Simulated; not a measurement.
# Charge transition levels of Cl started in the widest void in β-Si3N4 (first site at 0.068, 0.075, 0.448 in fractions of the cell)

Supercell of 43 atoms (a = 7.625 Å, b = 7.625 Å, c = 8.731 Å, α = 90.00°, β = 90.00°, γ = 120.00°), the single k point (¼, ¼, ¼) without its symmetry partners, the program with PAW and plane waves, without spin–orbit coupling. Each charge state was relaxed with PBEsol; where several starts ran, each row takes the lowest. The valence top and gap of the host come from its small cell on a dense mesh, with the band extrema sought between the mesh points, lined up by the mean potential. Energies hold the monopole and alignment terms (assumed dielectric constant 8) and put the Fermi level at the host's valence top.

PBEsol (host gap 4.19 eV):

```
charge  energy less that of q = 0 (eV)  moment (μB)  nearest atoms to the placed atom or the middle of the vacant sites (Å)
     0                           0.000          1.0                                         N 2.38, Si 2.59, N 2.59, N 2.67
    −1                           0.797  0 (no spin)                                         N 2.62, N 2.63, N 2.65, Si 2.65
```

(1) Where do the PBEsol transition levels lie? A level (q/q′) is [E(q′) − E(q)]/(q − q′).

Each state relaxed from few starts and may have missed a lower structure; the structure can change with the charge, also beyond the atoms listed.

The alignment term reaches 0.44 eV here, and the levels are uncertain by a good part of that.

Results:

(1) Among the charges computed, from the valence top: (0/−1) at 0.80 eV.

Of the two charge states computed, Cl⁻ is the lower for Fermi levels above 0.80 eV, which covers most of the gap, so interstitial chlorine acts as an acceptor with a level low in the gap. This fits the chemistry of a halogen: the neutral atom lacks one electron of a closed 3p shell, and its high electron affinity favours filling that hole.

The distances suggest how the hole is held. In the neutral state one N lies at 2.38 Å, too far for an ordinary Cl–N single bond but clearly closer than the other N neighbours. In the anion the shortest Cl–N distance is 2.62 Å, and the three listed are nearly equal. This probably reflects a weak two-centre, three-electron bond between Cl 3p and a nitrogen lone pair, which the added electron cancels by filling its antibonding orbital. The moment of 1.0 μB agrees with one unpaired electron but doesn't show how it is shared between Cl and N.

Without the positive charge state, it remains open whether the interstitial can also act as a donor.

Wall time of the runs, where recorded: PBEsol single point (5 runs, 2 to 42 atoms), 2.1 to 6.9 s each on 7 to 8 threads of Arm Neoverse V2, plus one NVIDIA GB300 GPU for 2 of the runs; PBEsol relaxation (2 runs, 43 atoms), 10 to 36 s each on one NVIDIA H100 GPU, with 4 threads of AMD EPYC 7R13. Launch command of the longest: `dft run in.yaml --threads 4 --pin off --max-ram 61750MiB --runs-dir r --events-out ev --progress --plain --backend cuda --devices 0, --max-vram 37GiB`. Each time covers all that its run computed. The machines were shared, so the times are rough. The program was a development build.
